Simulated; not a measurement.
**BH, single run**

The command:

```bash
dft run input.yaml --threads 1 --pin off --max-ram 2560MiB --backend cpu --events-out ev --progress --plain --runs-dir out
```

Input:

```yaml
crystal:
  lattice:
    - [3.202229, 0.0, 0.0]
    - [-1.601114, 2.773214, 0.0]
    - [0.0, 0.0, 4.514892]
  atoms:
    - { symbol: b, position: [0.3333, 0.6667, 0.075] }
    - { symbol: B, position: [0.6667, 0.3333, 0.925] }
    - { symbol: H, position: [0.3333, 0.6667, 0.337963] }
    - { symbol: H, position: [0.6667, 0.3333, 0.662037] }
  symmetry: { tolerance: 0.0003 }
kpoints:
  mp_grid: { grid: [6, 6, 4], shift: [0, 0, 0] }
magnetization:
  spin_polarized: false
scf:
  occupations: { method: fermi_dirac }
  max_iter: 100
hamiltonian:
  pseudopotentials: { kind: paw }
  xc: r2scan
basis:
  ecutwfc: 500
output:
  forces: true
  stress: true
  eigenvalues: true
```

Origin of the cell: a known structure type with other elements, at an estimated volume, so it need not be a known compound.

Output:

```
Error: YAML parse error: error: line 7 column 17: `b` is not an element symbol (H … Og, case-exact)
 --> <input>:7:17
  |
5 |     - [0.0, 0.0, 4.514892]
6 |   atoms:
7 |     - { symbol: b, position: [0.3333, 0.6667, 0.075] }
  |                 ^ `b` is not an element symbol (H … Og, case-exact)
8 |     - { symbol: B, position: [0.6667, 0.3333, 0.925] }
9 |     - { symbol: H, position: [0.3333, 0.6667, 0.337963] }
  |
```

**Question.** What is wrong with this input?

**Answer.** It holds an unknown element: `crystal.atoms[0].symbol` typed as b. The input was rejected before any iteration.

The run behind this (4 atoms in its input) lasted 0.02 s of wall time on one thread of Intel Xeon 6975P-C (Granite Rapids). The host was shared, so the time is rough. The program was a development build.
